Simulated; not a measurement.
## Band structure of GeF$_{2}$

```
Ge F
1.0
     0.00000    2.77039    2.77039
     2.77039    0.00000    2.77039
     2.77039    2.77039    0.00000
Ge F
1 2
Direct
  0.00000 0.00000 0.00000
  0.25000 0.25000 0.25000
  0.75000 0.75000 0.75000
```

Atoms are numbered in the order listed.

The structure comes from a relaxation in the same program, started in the fluorite type, and has space group Fm-3m. Whether it is a known phase or the ground state wasn't checked.

Method: DFT, PBE, all-electron LAPW, scalar-relativistic.

Numerical set-up: a Γ-centred 11×11×11 k mesh, Fermi–Dirac smearing of 0.03 eV, basis error target 0.5 meV/atom, no spin polarisation.

Points in fractions of the reciprocal vectors of this cell: Γ (0, 0, 0), X (0.5, 0, 0.5), U (0.625, 0.25, 0.625), K (0.375, 0.375, 0.75), L (0.5, 0.5, 0.5), W (0.5, 0.25, 0.75). The path joins them by straight lines in the order Γ–X–U–K–Γ–L–W–X; legs that retrace an earlier one aren't tabulated. Energies are in eV from the top of the valence band.

(1) List the levels at K between -8 and 5.5 eV.

(2) List the levels at Γ between -8 and 5.5 eV.

(3) List the levels at X between -8 and 5.5 eV.

(4) What is the band gap?

## Answers

(1) -7.04, -4.43, -4.17, -2.54, -2.18, -1.82, -0.09, 4.76.

(2) -4.53, -3.38 (×3), -2.39 (×3).

(3) -7.17, -4.44 (×2), -1.95 (×2), -1.76, -0.32, 3.81.

(4) 3.81 eV, indirect from L (0.5, 0.5, 0.5) to X (0.5, 0, 0.5).

The run behind this (3 atoms in its input) took 21 s on one thread (processor not recorded). Command: `dft run input.yaml --threads 1 --pin off --max-ram 3072MiB --backend cpu --events-out ev --progress --plain --runs-dir out`. The program was a development build.
